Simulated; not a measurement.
An input:

```yaml
crystal:
  lattice:
    - [-1.6853156755, 1.3881182496, 1.2368124082]
    - [1.3881182496, -1.6853156755, 1.2368124082]
    - [3.1723686205, 3.1723686205, -1.7811300381]
  atoms:
    - { symbol: Ni, position: [0.9584465652, 0.0415534348, 1.0], spin: 0.699 }
    - { symbol: Ni, position: [0.7915534348, 0.2084465652, 0.5], spin: 0.699 }
hamiltonian:
  xc: rpbe
  pseudopotentials:
    kind: paw
    paw:
      Ni: "pseudopotentials/Ni.paw"
basis:
  ecutwfc: 420
  fft_grid_basis: typed
kpoints:
  mp_grid: { grid: [27, 27, 13], shift: [0, 0, 0] }
magnetization:
  spin_polarized: true
scf:
  occupations: { method: fermi_dirac, width: 0.05 }
```

Output

```
Engine: dft, aarch64-unknown-linux-gnu
Pseudopotentials: kind: paw
Pseudopotential: Ni, paw, valence charge 18, recommended cutoff 420 eV (normal) 
Functional definition: RPBE
  parameter kappa = 0.804
  parameter beta = 0.06672455060314922
  exchange = rpbe_x(kappa = kappa, mu = beta*pi^2/3)
  correlation = pbe_c(beta = beta)
Crystal: 2 atoms, lattice volume = 22.491 Å³
Basis set: ecut = 420 eV, 427 PW (Γ)
Bands: 23, of which v1, the nominal top of the filled ones, is band 18 counted from 1 (17 counted from 0)
Symmetry: 4 space group operations
Space group: C2/c (ITA 15), of the structure as read, at distance tolerance 2.8e-5 Å
Magnetic group: BNS 15.85 (UNI 92), of the structure as read, at distance tolerance 2.8e-5 Å
k-points: 2464 of 9477
Non-local potential: Ni, projectors of the file, l = 0: 3, l = 1: 2, l = 2: 3, l = 3: 1
PAW form: soft (Blöchl's): semilocal exchange-correlation on the pseudo side does not see the compensation charge
PAW frozen core: Ni, regenerated for the run's functional, and the local potential with it (the file was generated under x = pbe(κ = 0.804, μ = 0.2195149727645171), c = pbe(β = 0.06672455060314922))
PAW one-centre angular grid: Ni, 590 points (default); XC on 64 Gauss nodes
Initial density: superposition of atomic densities (chi_scale 0.1, normalization cell)
Starting moments: Σ|m| = 1.398 μB on 2 of 2 sites
Initial wavefunctions: pseudopotential atomic-orbital guess
Functional: x = rpbe, c = pbe(β = 0.06672455060314922)
iter 1 solved again at ethr=1.86e-3 eV; its pass at ethr=3.10e-3 eV (dr2=6.69e-1 eV) is discarded
SCF iter   1: F=—  HF=-11687.871515 eV  |F-HF|=—  |Δ(HF+E_count)|=         —  Δρ=7.99e-2 (↑1.86e-2 ↓7.99e-2)  dr2=6.69e-1  dr2_m=4.65e-1  M=1.750 μB ∫|m|=1.848 μB  β_m=0.30  ethr=1.86e-3  ⟨swp⟩=1.0  Hψ=574445  notcnv=0
Mixer restart at iter 1: flushing history
SCF iter   2: F=—  HF=-11687.895701 eV  |F-HF|=—  |Δ(HF+E_count)|=   2.42e-2  Δρ=3.43e-2 (↑3.43e-2 ↓1.89e-2)  dr2=3.20e-2  dr2_m=1.31e-1  M=1.616 μB ∫|m|=1.741 μB  β_m=0.35  ethr=1.86e-3  ⟨swp⟩=2.3  Hψ=176602  notcnv=0
SCF iter   3: F=—  HF=-11688.543166 eV  |F-HF|=—  |Δ(HF+E_count)|=   6.47e-1  Δρ=2.17e-2 (↑2.17e-2 ↓4.83e-3)  dr2=3.63e-2  dr2_m=2.93e-2  M=1.539 μB ∫|m|=1.687 μB  β_m=0.58  ethr=8.89e-5  ⟨swp⟩=2.5  Hψ=233741  notcnv=0  defer=37
SCF iter   4: F=—  HF=-11689.298021 eV  |F-HF|=—  |Δ(HF+E_count)|=   7.55e-1  Δρ=1.96e-2 (↑9.54e-3 ↓1.96e-2)  dr2=1.10e-1  dr2_m=7.22e-3  M=1.389 μB ∫|m|=1.576 μB  β_m=0.79  ethr=8.89e-5  ⟨swp⟩=2.5  Hψ=214520  notcnv=0  defer=116
SCF iter   5: F=—  HF=-11689.434562 eV  |F-HF|=—  |Δ(HF+E_count)|=   1.37e-1  Δρ=2.52e-3 (↑7.80e-4 ↓2.52e-3)  dr2=1.30e-3  dr2_m=2.82e-4  M=1.322 μB ∫|m|=1.520 μB  β_m=0.89  ethr=8.89e-5  ⟨swp⟩=2.3  Hψ=219105  notcnv=0  defer=806
SCF iter   6: F=—  HF=-11689.437150 eV  |F-HF|=—  |Δ(HF+E_count)|=   2.59e-3  Δρ=2.50e-3 (↑6.86e-4 ↓2.50e-3)  dr2=1.30e-3  dr2_m=2.21e-4  M=1.315 μB ∫|m|=1.516 μB  β_m=0.95  ethr=3.62e-6  ⟨swp⟩=1.9  Hψ=170570  notcnv=0  defer=806
SCF iter   7: F=—  HF=-11689.437884 eV  |F-HF|=—  |Δ(HF+E_count)|=   7.34e-4  Δρ=4.66e-4 (↑1.87e-4 ↓4.66e-4)  dr2=5.37e-5  dr2_m=4.85e-6  M=1.309 μB ∫|m|=1.511 μB  β_m=0.88  ethr=3.61e-6  ⟨swp⟩=2.0  Hψ=157821  notcnv=0  defer=806
SCF iter   8: F=—  HF=-11689.437884 eV  |F-HF|=—  |Δ(HF+E_count)|=   4.97e-7  Δρ=1.11e-4 (↑3.08e-5 ↓1.11e-4)  dr2=2.46e-6  dr2_m=4.17e-7  M=1.309 μB ∫|m|=1.511 μB  β_m=0.94  ethr=1.49e-7  ⟨swp⟩=2.0  Hψ=166166  notcnv=0  defer=808
SCF iter   9: F=—  HF=-11689.437885 eV  |F-HF|=—  |Δ(HF+E_count)|=   3.53e-7  Δρ=1.19e-5 (↑5.77e-6 ↓1.19e-5)  dr2=3.28e-8  dr2_m=2.61e-9  M=1.309 μB ∫|m|=1.511 μB  β_m=0.95  ethr=6.85e-9  ⟨swp⟩=2.0  Hψ=156090  notcnv=0  defer=807
SCF iter  10: F=-11689.437885 eV  HF=-11689.437885 eV  |F-HF|=2.65e-9  |Δ(HF+E_count)|=  6.35e-10  Δρ=4.45e-6 (↑1.26e-6 ↓4.45e-6)  dr2=3.81e-9  dr2_m=6.93e-10  M=1.309 μB ∫|m|=1.511 μB  ethr=9.10e-11  ⟨swp⟩=1.7  Hψ=333133  notcnv=0
SCF 1 converged in 10 iterations: F = -11689.437885 eV  dr2 = 3.81e-9
SCF converged after 10 iterations
Magnetization: 1.3091 μB (18.6546 up, 17.3454 down)
Absolute magnetization: 1.5127 μB (∫|ρ↑−ρ↓|, with the PAW one-centre terms)
Spin contamination: 0.0165 ħ² per cell (⟨S²⟩ above its minimum at these occupations)
Per-site moments (μB) at R_I (Å): [(0.6975154988749104, 1.0349946702445691), (0.6975154988749105, 1.0349946702445691)]
Free energy (F): -11689.437885 eV
Harris-Foulkes:  -11689.437885 eV  (|F-HF|=2.65e-9)
Internal energy: -11689.400852 eV  (E = F + TS)
E sigma→0 (E₀):  -11689.419368 eV
Entropy (-TS):   -0.037033 eV (-18.516 meV/atom)
Fermi energy:    17.617895 eV
--- Per-component energies (eV) ---
  E_band       = -588.635511
  E_kinetic    = 562.491667
  E_local      = -6985.108186  (includes V_loc(G=0)·N_el)
  E_nonlocal   = 1271.943660
  E_hartree    = 2915.434224
  E_xc         = -168.915600
  E_vxc        = -217.508654  (∫ρ·V_xc dr)
  E_paw        = -3270.776778  (= ΣΔE_a)
  E_vpaw       = -1051.329984  (= ΣTr[D̂ρ^β])
  E_aug_tail   = 0.001010  (compensation charges beyond the density's cutoff)
  E_ewald      = -6014.382157
  E_core_change = -0.088691  (= ΣΔE_core)
  E_smearing   = -0.037033  (= −TS)
  E_closure    = -0.000000  (closes the sum)
  Σ components = -11689.437885   (vs F -11689.437885, Δ=0.00e0)
```

Cost: the run behind this (2 atoms in its input) needed 89 s of wall time on 2 threads of Arm Neoverse V2. The host was shared, and the program was a development build.
